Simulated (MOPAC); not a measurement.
# PM7 on CaS: a test of settings

Which settings matter? One reference run, then one change at a time; some changes are unwise on purpose.

Method: PM7, atoms fixed, no spin polarisation, in MOPAC 23.2.5.

### Step 1. The system as given

The structure is cubic, space group Pm-3m (No. 221). The conventional cell has a = 3.477 Å, b = 3.477 Å, c = 3.477 Å, α = 90.00°, β = 90.00°, γ = 90.00°. Ca (site symmetry m-3m) is surrounded by 8 S at 3.01 Å. S (site symmetry m-3m) has 8 Ca at 3.01 Å as nearest neighbours.

Structure file:

```
Ca S
1.0
     3.47687    0.00000    0.00000
     0.00000    3.47687    0.00000
     0.00000    0.00000    3.47687
Ca S
1 1
Direct
  0.00000 0.00000 0.00000
  0.50000 0.50000 0.50000
```

The structure type (CsCl) is imposed and need not be the compound's stable one.

### Step 2. The reference run

The gap of PM6 and PM7 is a difference of Hartree-Fock-like orbital energies, with no screening; it often comes out too large, and it hangs on the parameters.

run.mop reads:

```
PM7 1SCF GRADIENTS AUX(PRECISION=6) THREADS=1
crystal as a cluster of 3x3x3 conventional cells

Ca 0.000000 1 0.000000 1 0.000000 1
S 1.738433 1 1.738433 1 1.738433 1
Ca 0.000000 1 0.000000 1 3.476865 1
S 1.738433 1 1.738433 1 5.215298 1
Ca 0.000000 1 0.000000 1 6.953731 1
S 1.738433 1 1.738433 1 8.692164 1
Ca 0.000000 1 3.476865 1 0.000000 1
S 1.738433 1 5.215298 1 1.738433 1
Ca 0.000000 1 3.476865 1 3.476865 1
S 1.738433 1 5.215298 1 5.215298 1
Ca 0.000000 1 3.476865 1 6.953731 1
S 1.738433 1 5.215298 1 8.692164 1
Ca 0.000000 1 6.953731 1 0.000000 1
S 1.738433 1 8.692164 1 1.738433 1
Ca 0.000000 1 6.953731 1 3.476865 1
S 1.738433 1 8.692164 1 5.215298 1
Ca 0.000000 1 6.953731 1 6.953731 1
S 1.738433 1 8.692164 1 8.692164 1
Ca 3.476865 1 0.000000 1 0.000000 1
S 5.215298 1 1.738433 1 1.738433 1
Ca 3.476865 1 0.000000 1 3.476865 1
S 5.215298 1 1.738433 1 5.215298 1
Ca 3.476865 1 0.000000 1 6.953731 1
S 5.215298 1 1.738433 1 8.692164 1
Ca 3.476865 1 3.476865 1 0.000000 1
S 5.215298 1 5.215298 1 1.738433 1
Ca 3.476865 1 3.476865 1 3.476865 1
S 5.215298 1 5.215298 1 5.215298 1
Ca 3.476865 1 3.476865 1 6.953731 1
S 5.215298 1 5.215298 1 8.692164 1
Ca 3.476865 1 6.953731 1 0.000000 1
S 5.215298 1 8.692164 1 1.738433 1
Ca 3.476865 1 6.953731 1 3.476865 1
S 5.215298 1 8.692164 1 5.215298 1
Ca 3.476865 1 6.953731 1 6.953731 1
S 5.215298 1 8.692164 1 8.692164 1
Ca 6.953731 1 0.000000 1 0.000000 1
S 8.692164 1 1.738433 1 1.738433 1
Ca 6.953731 1 0.000000 1 3.476865 1
S 8.692164 1 1.738433 1 5.215298 1
Ca 6.953731 1 0.000000 1 6.953731 1
S 8.692164 1 1.738433 1 8.692164 1
Ca 6.953731 1 3.476865 1 0.000000 1
S 8.692164 1 5.215298 1 1.738433 1
Ca 6.953731 1 3.476865 1 3.476865 1
S 8.692164 1 5.215298 1 5.215298 1
Ca 6.953731 1 3.476865 1 6.953731 1
S 8.692164 1 5.215298 1 8.692164 1
Ca 6.953731 1 6.953731 1 0.000000 1
S 8.692164 1 8.692164 1 1.738433 1
Ca 6.953731 1 6.953731 1 3.476865 1
S 8.692164 1 8.692164 1 5.215298 1
Ca 6.953731 1 6.953731 1 6.953731 1
S 8.692164 1 8.692164 1 8.692164 1
Tv 10.430596 1 0.000000 1 0.000000 1
Tv 0.000000 1 10.430596 1 0.000000 1
Tv 0.000000 1 0.000000 1 10.430596 1
```

The run is started by

```console
$ mopac run.mop
```

Output, cut to the lines that bear on the results:

```text
[...]
           Empirical Formula: Ca27 S27  =    54 atoms
[...]
     SCF FIELD WAS ACHIEVED
[...]
                                                       MOPAC v23.2.5 Linux
          FINAL HEAT OF FORMATION =      -1670.56412 KCAL/MOL =   -6989.64028 KJ/MOL
          H.o.F. per unit cell    =        -61.87275 KCAL, for 27 unit cells, unit cell = Ca1 S1
          GRADIENT NORM           =        135.47130          =       18.43531 PER ATOM
          IONIZATION POTENTIAL    =          8.013127 EV
          HOMO LUMO ENERGIES (EV) =         -8.013 -7.885
          NO. OF FILLED LEVELS    =        108
          MOLECULAR WEIGHT        =       1947.7800         POINT GROUP:  C3v
          VOLUME OF UNIT CELL     =       1134.821 CUBIC ANGSTROMS
          DENSITY                 =          2.850 GRAMS/CC
                              A   =         10.431 ANGSTROMS
                              B   =         10.431 ANGSTROMS
                              C   =         10.431 ANGSTROMS
[...]
                             CARTESIAN COORDINATES
   1   Ca        0.000000000     0.000000000     0.000000000
   2    S        1.738433000     1.738433000     1.738433000
   3   Ca        0.000000000     0.000000000     3.476865000
   4    S        1.738433000     1.738433000     5.215298000
   5   Ca        0.000000000     0.000000000     6.953731000
   6    S        1.738433000     1.738433000     8.692164000
   7   Ca        0.000000000     3.476865000     0.000000000
   8    S        1.738433000     5.215298000     1.738433000
   9   Ca        0.000000000     3.476865000     3.476865000
  10    S        1.738433000     5.215298000     5.215298000
  11   Ca        0.000000000     3.476865000     6.953731000
  12    S        1.738433000     5.215298000     8.692164000
  13   Ca        0.000000000     6.953731000     0.000000000
[...]
              NET ATOMIC CHARGES AND DIPOLE CONTRIBUTIONS
  ATOM NO.   TYPE          CHARGE      No. of ELECS.   s-Pop       p-Pop       d-Pop
    1         Ca           1.468029        0.5320     0.50446     0.02751
    2          S          -1.468005        7.4680     1.93732     5.52892     0.00176
    3         Ca           1.468015        0.5320     0.50447     0.02751
    4          S          -1.468011        7.4680     1.93732     5.52894     0.00176
    5         Ca           1.468031        0.5320     0.50445     0.02751
    6          S          -1.468010        7.4680     1.93732     5.52893     0.00176
    7         Ca           1.468024        0.5320     0.50446     0.02751
    8          S          -1.468014        7.4680     1.93731     5.52894     0.00176
    9         Ca           1.468023        0.5320     0.50446     0.02751
   10          S          -1.468032        7.4680     1.93730     5.52898     0.00176
   11         Ca           1.468022        0.5320     0.50446     0.02752
   12          S          -1.468015        7.4680     1.93731     5.52895     0.00176
[...]
 * JOB ENDED NORMALLY *
[...]
```

Run time: 7.8 s. Hardware: 1 thread of Arm Neoverse N1, shared host; peak memory 0.04 GiB.

Gap 0.13 eV. The 54 atoms of the cluster fold only a few k-points onto the zone centre, so gap and energy may not be converged in the cluster's size.

### Step 3. Change: method = MNDOD

Changes to run.mop since step 2:

```diff
@@ -1,2 +1,2 @@
-PM7 1SCF GRADIENTS AUX(PRECISION=6) THREADS=1
+MNDOD 1SCF GRADIENTS AUX(PRECISION=6) THREADS=1
 crystal as a cluster of 3x3x3 conventional cells
```

The run is started by

```console
$ mopac run.mop
```

Output:

```text
[... start of the log left out ...]
    46         S          8.6922      5.2153      5.2153
    47        Ca          6.9537      3.4769      6.9537
    48         S          8.6922      5.2153      8.6922
    49        Ca          6.9537      6.9537      0.0000
    50         S          8.6922      8.6922      1.7384
    51        Ca          6.9537      6.9537      3.4769
    52         S          8.6922      8.6922      5.2153
    53        Ca          6.9537      6.9537      6.9537
    54         S          8.6922      8.6922      8.6922

  S: (MNDO/d): W.THIEL AND A.A.VOITYUK, J. PHYS. CHEM., 100, 616 (1996)
 DATA ARE NOT AVAILABLE FOR ELEMENT NO. 20

          SOME ELEMENTS HAVE BEEN SPECIFIED FOR WHICH
          NO PARAMETERS ARE AVAILABLE.  CALCULATION STOPPED.

          Parameters for some elements are missing

           Empirical Formula: Ca27 S27  =    54 atoms

 ******************************************************************************
 *                                                                            *
 *     Error and normal termination messages reported in this calculation     *
 *                                                                            *
 * Parameters for some elements are missing                                   *
 * JOB ENDED NORMALLY                                                         *
 *                                                                            *
 ******************************************************************************

 TOTAL JOB TIME:             0.01 SECONDS

 == MOPAC DONE ==
```

It took 0.06 s on 1 thread of Arm Neoverse N1, shared host; peak memory 0.014 GiB.

The program refused the job: «Parameters for some elements are missing».

### Step 4. Change: method = PM6-D3H4

Changes to run.mop since step 3:

```diff
@@ -1,2 +1,2 @@
-MNDOD 1SCF GRADIENTS AUX(PRECISION=6) THREADS=1
+PM6-D3H4 1SCF GRADIENTS AUX(PRECISION=6) THREADS=1
 crystal as a cluster of 3x3x3 conventional cells
```

The run is started by

```console
$ mopac run.mop
```

Output, cut to the lines that bear on the results:

```text
[...]
           Empirical Formula: Ca27 S27  =    54 atoms
[...]
     SCF FIELD WAS ACHIEVED
[...]
                                                       MOPAC v23.2.5 Linux
          FINAL HEAT OF FORMATION =       3662.08518 KCAL/MOL =   15322.16441 KJ/MOL
          H.o.F. per unit cell    =        135.63278 KCAL, for 27 unit cells, unit cell = Ca1 S1
          GRADIENT NORM           =       1285.82771          =       174.97899 PER ATOM
          IONIZATION POTENTIAL    =          2.551861 EV
          HOMO LUMO ENERGIES (EV) =         -2.552  2.133
          NO. OF FILLED LEVELS    =        108
          MOLECULAR WEIGHT        =       1947.7800         POINT GROUP:  C3v
          VOLUME OF UNIT CELL     =       1134.821 CUBIC ANGSTROMS
          DENSITY                 =          2.850 GRAMS/CC
                              A   =         10.431 ANGSTROMS
                              B   =         10.431 ANGSTROMS
                              C   =         10.431 ANGSTROMS
[...]
              NET ATOMIC CHARGES AND DIPOLE CONTRIBUTIONS
  ATOM NO.   TYPE          CHARGE      No. of ELECS.   s-Pop       p-Pop       d-Pop
    1         Ca           1.454791        0.5452     0.32015     0.22506
    2          S          -1.454705        7.4547     1.97066     5.48204     0.00200
    3         Ca           1.454818        0.5452     0.32011     0.22507
    4          S          -1.454814        7.4548     1.97065     5.48216     0.00200
    5         Ca           1.454871        0.5451     0.32007     0.22506
    6          S          -1.454711        7.4547     1.97066     5.48205     0.00200
    7         Ca           1.454834        0.5452     0.32010     0.22507
    8          S          -1.454830        7.4548     1.97065     5.48218     0.00200
    9         Ca           1.454868        0.5451     0.32006     0.22507
   10          S          -1.454927        7.4549     1.97064     5.48229     0.00200
   11         Ca           1.454899        0.5451     0.32004     0.22506
   12          S          -1.454867        7.4549     1.97064     5.48222     0.00200
[...]
 * JOB ENDED NORMALLY *
[...]
```

It took 11 s on 1 thread of Arm Neoverse N1, shared host; peak memory 0.046 GiB.

Totals of another method or basis aren't compared here. The state is unphysical (a heat of formation of +68 kcal/mol an atom), so these numbers say nothing of the crystal.

### Step 5. Change: method = AM1

Changes to run.mop since step 4:

```diff
@@ -1,2 +1,2 @@
-PM6-D3H4 1SCF GRADIENTS AUX(PRECISION=6) THREADS=1
+AM1 1SCF GRADIENTS AUX(PRECISION=6) THREADS=1
 crystal as a cluster of 3x3x3 conventional cells
```

The run is started by

```console
$ mopac run.mop
```

Output, cut to the lines that bear on the results:

```text
[...]
           Empirical Formula: Ca27 S27  =    54 atoms
[...]
     SCF FIELD WAS ACHIEVED
[...]
                                                       MOPAC v23.2.5 Linux
          FINAL HEAT OF FORMATION =       6407.51879 KCAL/MOL =   26809.05862 KJ/MOL
          H.o.F. per unit cell    =        237.31551 KCAL, for 27 unit cells, unit cell = Ca1 S1
          GRADIENT NORM           =       2661.32857          =       362.16095 PER ATOM
          IONIZATION POTENTIAL    =          7.798274 EV
          HOMO LUMO ENERGIES (EV) =         -7.798 -4.833
          NO. OF FILLED LEVELS    =        108
          MOLECULAR WEIGHT        =       1947.7800         POINT GROUP:  C3v
          VOLUME OF UNIT CELL     =       1134.821 CUBIC ANGSTROMS
          DENSITY                 =          2.850 GRAMS/CC
                              A   =         10.431 ANGSTROMS
                              B   =         10.431 ANGSTROMS
                              C   =         10.431 ANGSTROMS
[...]
              NET ATOMIC CHARGES AND DIPOLE CONTRIBUTIONS
  ATOM NO.   TYPE          CHARGE      No. of ELECS.   s-Pop       p-Pop
    1         Ca           0.164455        1.8355     0.46156     1.37398
    2          S          -0.183655        6.1837     1.95470     4.22896
    3         Ca           0.165189        1.8348     0.46127     1.37354
    4          S          -0.185523        6.1855     1.95461     4.23091
    5         Ca           0.164086        1.8359     0.46148     1.37444
    6          S          -0.184251        6.1843     1.95477     4.22949
    7         Ca           0.164891        1.8351     0.46135     1.37375
    8          S          -0.185409        6.1854     1.95467     4.23074
    9         Ca           0.164809        1.8352     0.46131     1.37388
   10          S          -0.185196        6.1852     1.95451     4.23069
   11         Ca           0.165659        1.8343     0.46103     1.37331
   12          S          -0.183741        6.1837     1.95457     4.22918
[...]
 * JOB ENDED NORMALLY *
[...]
```

Run time: 32 s. Hardware: 1 thread of Arm Neoverse N1, shared host; peak memory 0.024 GiB.

Totals of another method or basis aren't compared here. The state is unphysical (a heat of formation of +119 kcal/mol an atom), so these numbers say nothing of the crystal.

### Step 6. Change: method = PM6-ORG

Changes to run.mop since step 5:

```diff
@@ -1,2 +1,2 @@
-AM1 1SCF GRADIENTS AUX(PRECISION=6) THREADS=1
+PM6-ORG 1SCF GRADIENTS AUX(PRECISION=6) THREADS=1
 crystal as a cluster of 3x3x3 conventional cells
```

The run is started by

```console
$ mopac run.mop
```

Output, cut to the lines that bear on the results:

```text
[...]
           Empirical Formula: Ca27 S27  =    54 atoms
[...]
     SCF FIELD WAS ACHIEVED
[...]
                                                       MOPAC v23.2.5 Linux
          FINAL HEAT OF FORMATION =      14590.05347 KCAL/MOL =   61044.78372 KJ/MOL
          Calculated Heat of Formation is very large, re-run using keyword 'CHECK'
          H.o.F. per unit cell    =        540.37235 KCAL, for 27 unit cells, unit cell = Ca1 S1
          GRADIENT NORM           =       6683.92227          =       909.56661 PER ATOM
          IONIZATION POTENTIAL    =          6.091345 EV
          HOMO LUMO ENERGIES (EV) =         -6.091 -3.266
          NO. OF FILLED LEVELS    =        108
          MOLECULAR WEIGHT        =       1947.7800         POINT GROUP:  C3v
          VOLUME OF UNIT CELL     =       1134.821 CUBIC ANGSTROMS
          DENSITY                 =          2.850 GRAMS/CC
[...]
              NET ATOMIC CHARGES AND DIPOLE CONTRIBUTIONS
  ATOM NO.   TYPE          CHARGE      No. of ELECS.   s-Pop       p-Pop       d-Pop
    1         Ca           0.848722        1.1513     0.54666     0.60462
    2          S          -0.871023        6.8710     1.89463     4.97267     0.00372
    3         Ca           0.845340        1.1547     0.54699     0.60767
    4          S          -0.833046        6.8330     1.89557     4.93344     0.00404
    5         Ca           0.845206        1.1548     0.54693     0.60786
    6          S          -0.866878        6.8669     1.89463     4.96850     0.00376
    7         Ca           0.851503        1.1485     0.54650     0.60200
    8          S          -0.863323        6.8633     1.89501     4.96445     0.00387
    9         Ca           0.849910        1.1501     0.54651     0.60358
   10          S          -0.803950        6.8039     1.89610     4.90351     0.00434
   11         Ca           0.849050        1.1510     0.54660     0.60435
   12          S          -0.859771        6.8598     1.89519     4.96068     0.00391
[...]
 * JOB ENDED NORMALLY *
[...]
```

Wall time 93 s (1 thread of Arm Neoverse N1, shared host); peak memory 0.059 GiB.

Totals of another method or basis aren't compared here. The state is unphysical (a heat of formation of +270 kcal/mol an atom), so these numbers say nothing of the crystal.

### Step 7. Change: CHARGE = 2

Changes to run.mop since step 6:

```diff
@@ -1,2 +1,2 @@
-PM6-ORG 1SCF GRADIENTS AUX(PRECISION=6) THREADS=1
+PM7 1SCF CHARGE=2 GRADIENTS AUX(PRECISION=6) THREADS=1
 crystal as a cluster of 3x3x3 conventional cells
```

The run is started by

```console
$ mopac run.mop
```

Output:

```text
[... start of the log left out ...]
                              PM7 CALCULATION RESULTS

 *******************************************************************************
 *  PM7        - The PM7 Hamiltonian to be used
 *
 *
 *
 *                 CHARGE ON SYSTEM = +2
 *
 *
 *

          INFINITE SYSTEMS MUST HAVE A ZERO CHARGE ON THE UNIT CELL

          Unit cell has a charge. Correct fault and re-submit
 *
 *  Errors detected in keywords.  Job stopped here to avoid wasting time.
 *
 *******************************************************************************

 ******************************************************************************
 *                                                                            *
 *     Error and normal termination messages reported in this calculation     *
 *                                                                            *
 * Unit cell has a charge. Correct fault and re-submit                        *
 * JOB ENDED NORMALLY                                                         *
 *                                                                            *
 ******************************************************************************

 TOTAL JOB TIME:             0.00 SECONDS

 == MOPAC DONE ==
```

It took 0.06 s on 1 thread of Arm Neoverse N1, shared host; peak memory 0.014 GiB.

The program refused the job: «Unit cell has a charge. Correct fault and re-submit».

### Step 8. Change: cluster = 1x1x1

run.mop reads:

```
PM7 1SCF GRADIENTS AUX(PRECISION=6) THREADS=1
crystal as a cluster of 1x1x1 conventional cells

Ca 0.000000 1 0.000000 1 0.000000 1
S 1.738433 1 1.738433 1 1.738433 1
Tv 3.476865 1 0.000000 1 0.000000 1
Tv 0.000000 1 3.476865 1 0.000000 1
Tv 0.000000 1 0.000000 1 3.476865 1
```

The run is started by

```console
$ mopac run.mop
```

Output:

```text
[... start of the log left out ...]
     1        Ca          0.0000      0.0000      0.0000
     2         S          1.7384      1.7384      1.7384

 General Reference for PM7:
 "Optimization of Parameters for Semiempirical Methods VI: More Modifications to the
 NDDO Approximations and Re-optimization of Parameters", J. J. P. Stewart, J. Mol. Mod., 1:32, 19 (2013)

           Empirical Formula: Ca S  =     2 atoms

          Translation vector length 1:    3.477 Angstroms
          Translation vector length 2:    3.477 Angstroms
          Translation vector length 3:    3.477 Angstroms

          Distance between faces 2 and 3 is unreasonably small: 3.477 Angstroms, min: 4.000
          Distance between faces 1 and 3 is unreasonably small: 3.477 Angstroms, min: 4.000
          Distance between faces 1 and 2 is unreasonably small: 3.477 Angstroms, min: 4.000

          One or more translation vectors are unreasonably small
          To over-ride this safety check, add keyword 'GEO-OK'

 ******************************************************************************
 *                                                                            *
 *     Error and normal termination messages reported in this calculation     *
 *                                                                            *
 * One or more translation vectors are unreasonably small                     *
 * JOB ENDED NORMALLY                                                         *
 *                                                                            *
 ******************************************************************************

 TOTAL JOB TIME:             0.01 SECONDS

 == MOPAC DONE ==
```

Run time: 0.06 s. Hardware: 1 thread of Arm Neoverse N1, shared host; peak memory 0.014 GiB.

The program refused the job.

(Continued in part 2 of 2.)
